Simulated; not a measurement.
Level of theory: DFT PBE, scalar-relativistic, plane waves, PAW. Cutoff 420 eV, Γ-centred meshes of about 0.25 Å⁻¹ or finer for metals and 0.3 Å⁻¹ for insulators (2π included), Gaussian smearing. No spin polarisation.

All energies are static (0 K, no zero-point motion).

Two relaxed structures of Be3Te2S:

A.

Space group Imm2 (No. 44). a = 3.829 Å, b = 11.471 Å, c = 5.386 Å, α = 90.00°, β = 90.00°, γ = 90.00°
| atom | site | symmetry | x | y | z |
| --- | --- | --- | --- | --- | --- |
| Be | 4d | m.. | 0.5000 | 0.3503 | 0.2720 |
| Be | 2b | mm2 | 0.5000 | 0.0000 | 0.2084 |
| Te | 4d | m.. | 0.5000 | 0.1641 | 0.4989 |
| S | 2a | mm2 | 0.0000 | 0.0000 | 0.9999 |

B.

Space group Cc (No. 9). a = 6.613 Å, b = 11.455 Å, c = 6.600 Å, α = 90.00°, β = 109.26°, γ = 90.00°
```tsv
atom	site	symmetry	x	y	z
Be	4a	1	0.3866	0.2699	0.6133
Be	4a	1	0.8963	0.0680	0.6480
Be	4a	1	0.3410	0.0829	0.1121
Te	4a	1	0.0006	0.2459	0.5003
Te	4a	1	0.5000	0.0856	0.5006
S	4a	1	0.0005	0.0773	0.0007
```

Question: Which is lower in energy, and by how much?

Answer: B is lower, by 4 meV/atom. A has Te and S ordered on zinc blende sites, space group Imm2 (No. 44), 19.7 Å³/atom and a gap of 1.72 eV on its mesh; B has Te and S ordered on zinc blende sites, space group Cc (No. 9), 19.7 Å³/atom and a gap of 2.02 eV. Counting S or Te atoms around Be (for each partner element, those within 1.25 times its shortest distance or 1.15 times the sum of covalent radii, where it is the nearest in units of that sum or under 1.3), A and B both have Be 4. Both come from trial cells of a structure search.

These runs have no spin–orbit coupling, which can matter for Te. Kohn–Sham gaps at this level usually fall short of measured ones. The missing spin–orbit coupling can work the other way here. With atoms moved at random, A and B came back.

Of two of the runs behind this (PBE cell relaxation; inputs of 6 to 12 atoms), the shorter took 4.1 min of wall time and the longer 7.6 min, on one thread of AMD EPYC 7R43 (Zen 3). Launch command: `dft run input.yaml --threads 1 --pin off --max-ram 2560MiB --backend cpu --events-out ev --progress --plain --runs-dir out`. The hosts were shared, and the program was a development build.
